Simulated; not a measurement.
All numbers below come from an electronic-structure code, DFT PBE, scalar-relativistic, plane waves, PAW. All cells share a 420 eV cutoff and Γ-centred k meshes spaced at most about 0.3 Å⁻¹ (2π included). No spin polarisation.

All energies are static (0 K, no zero-point motion).

Two relaxed structures of ZnCd₂Se₃:

A.

```cif
data_structure
_symmetry_space_group_name_H-M 'P3m1'
_symmetry_Int_Tables_number 156
_cell_length_a 4.2647
_cell_length_b 4.2647
_cell_length_c 10.5206
_cell_angle_alpha 90.000
_cell_angle_beta 90.000
_cell_angle_gamma 120.000
_cell_volume 165.71
loop_
_atom_site_label
_atom_site_type_symbol
_atom_site_symmetry_multiplicity
_atom_site_Wyckoff_symbol
_atom_site_fract_x
_atom_site_fract_y
_atom_site_fract_z
_atom_site_occupancy
Zn1 Zn 1 a 0.00000 0.00000 0.66740 1
Cd1 Cd 1 b 0.33333 0.66667 0.99073 1
Cd2 Cd 1 c 0.66667 0.33333 0.33861 1
Se1 Se 1 b 0.33333 0.66667 0.73636 1
Se2 Se 1 a 0.00000 0.00000 0.43180 1
Se3 Se 1 c 0.66667 0.33333 0.08510 1
```

B.

```cif
data_structure
_symmetry_space_group_name_H-M 'I-4m2'
_symmetry_Int_Tables_number 119
_cell_length_a 4.2541
_cell_length_b 4.2541
_cell_length_c 18.2688
_cell_angle_alpha 90.000
_cell_angle_beta 90.000
_cell_angle_gamma 90.000
_cell_volume 330.62
loop_
_atom_site_label
_atom_site_type_symbol
_atom_site_symmetry_multiplicity
_atom_site_Wyckoff_symbol
_atom_site_fract_x
_atom_site_fract_y
_atom_site_fract_z
_atom_site_occupancy
Zn1 Zn 2 b 0.50000 0.50000 0.00000 1
Cd1 Cd 4 e 0.50000 0.50000 0.33805 1
Se1 Se 4 f 0.50000 0.00000 0.42652 1
Se2 Se 2 c 0.00000 0.50000 0.25000 1
```

Task: Which is lower in energy, and by how much?

Result: B is lower, by 9 meV/atom. A has Zn and Cd ordered on zinc blende sites, space group P3m1 (No. 156), 27.6 Å³/atom and a gap of 0.55 eV on its mesh; B has Zn and Cd ordered on zinc blende sites, space group I-4m2 (No. 119), 27.6 Å³/atom and a gap of 0.61 eV. In A, Zn is surrounded by 4 Se at 2.48–2.57 Å; around Cd on its first site lie 4 Se at 2.65–2.68 Å; Se on its first site is surrounded by 3 Zn at 2.57 Å and 1 Cd at 2.68 Å; 3 more sites not described. In B, around Zn lie 4 Se at 2.52 Å; around Cd lie 4 Se at 2.67 Å; Se on a site of symmetry 2mm has 2 Zn at 2.52 Å and 2 Cd at 2.67 Å; 1 more site not described. Both come from invented guesses.

Kohn–Sham gaps at this level usually fall short of measured ones. Cells relaxed within their symmetry can be saddle points.
